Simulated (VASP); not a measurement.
Wanted: the native input for a VASP 6.6.1 run.

| Property | Result |
| --- | --- |
| Task | single point |
| Functional | PBE |
| Dispersion | D3(BJ) |
| Potentials or basis | VASP PAW PBE potentials, release 64 (O, C) |
| Cutoff | 520 eV |
| k mesh | 1 × 1 × 1 |
| Occupations | fermi-dirac, width 0.02 eV |
| Spin | no spin polarisation |
| Dipole correction | no |
| Further INCAR settings | LREAL = Auto; ALGO = Fast; EDIFF = 1e-07; NBANDS = 54 |

The structure of CO lies in POSCAR:

```
CO
1.0
    7.7417530000      0.0000000000      0.0000000000
    0.0000000000      7.7417530000      0.0000000000
    0.0000000000      0.0000000000      7.7417530000
O C
8 8
Direct
    0.4682200323      0.6053909297      0.0730743946
    0.9884234637      0.8889568626      0.8052032604
    0.3774571979      0.0471854299      0.2192606307
    0.1635135754      0.3870261374      0.7996638022
    0.8471742134      0.0730939375      0.3011329801
    0.3976552417      0.0225195346      0.6939241749
    1.0000237327      0.5259600321      0.2906836133
    0.4664981316      0.6221501316      0.5317898896
    0.5496597015      0.6790050957     -0.0241864942
    0.9132606755      0.8128439770      0.7046483664
    0.2875694979      0.1602475117      0.1938438517
    0.0571532819      0.3343141385      0.7133230125
    0.8068348515     -0.0598263112      0.2538766072
    0.5414787347      0.0448436622      0.6750165185
    0.9261786242      0.4965803550      0.1674199423
    0.5329707440      0.5026370756      0.4787477499
```

The cell was built by a generator and needn't be a form met in nature.

These files were run (other wordings do the same):

INCAR

```
ALGO     = Fast           # electronic algorithm
EDIFF    = 1E-7           # SCF threshold, eV
ENCUT    = 520            # plane-wave cutoff, eV
GGA      = PE             # functional
ISIF     = 2              # what is computed and relaxed
ISMEAR   = -1             # smearing method
IVDW     = 12             # dispersion correction
LASPH    = T              # aspherical terms in the spheres
LCHARG   = F              # write CHGCAR
LREAL    = Auto         
LWAVE    = F              # write WAVECAR
NBANDS   = 54             # bands
NELM     = 100            # most SCF steps
PREC     = Accurate       # precision mode
SIGMA    = 0.02           # smearing width, eV
```

KPOINTS

```
k-points
0
Gamma
  1 1 1
```

Potentials or basis: VASP PAW PBE potentials, release 64 (O, C).

The run is started by

```bash
$ cat potpaw_PBE.64/O/POTCAR potpaw_PBE.64/C/POTCAR > POTCAR
$ mpirun -np 1 vasp_gam > vasp.out
```

It gave:

```yaml
Pressure: 0.6 GPa
Largest_force: 0.945 eV/Å
Band_gap_on_the_k_mesh: 6.19 eV, direct
Dispersion_energy_per_atom: -0.043 eV
```

Caveat: the standard files for N, O and F lose accuracy on very short bonds.

Run time: 50 s on 1 thread of Intel(R) Xeon(R) Platinum 8259CL CPU @ 2.50GHz (Skylake/Cascade Lake) (shared host), peak memory 0.46 GiB.
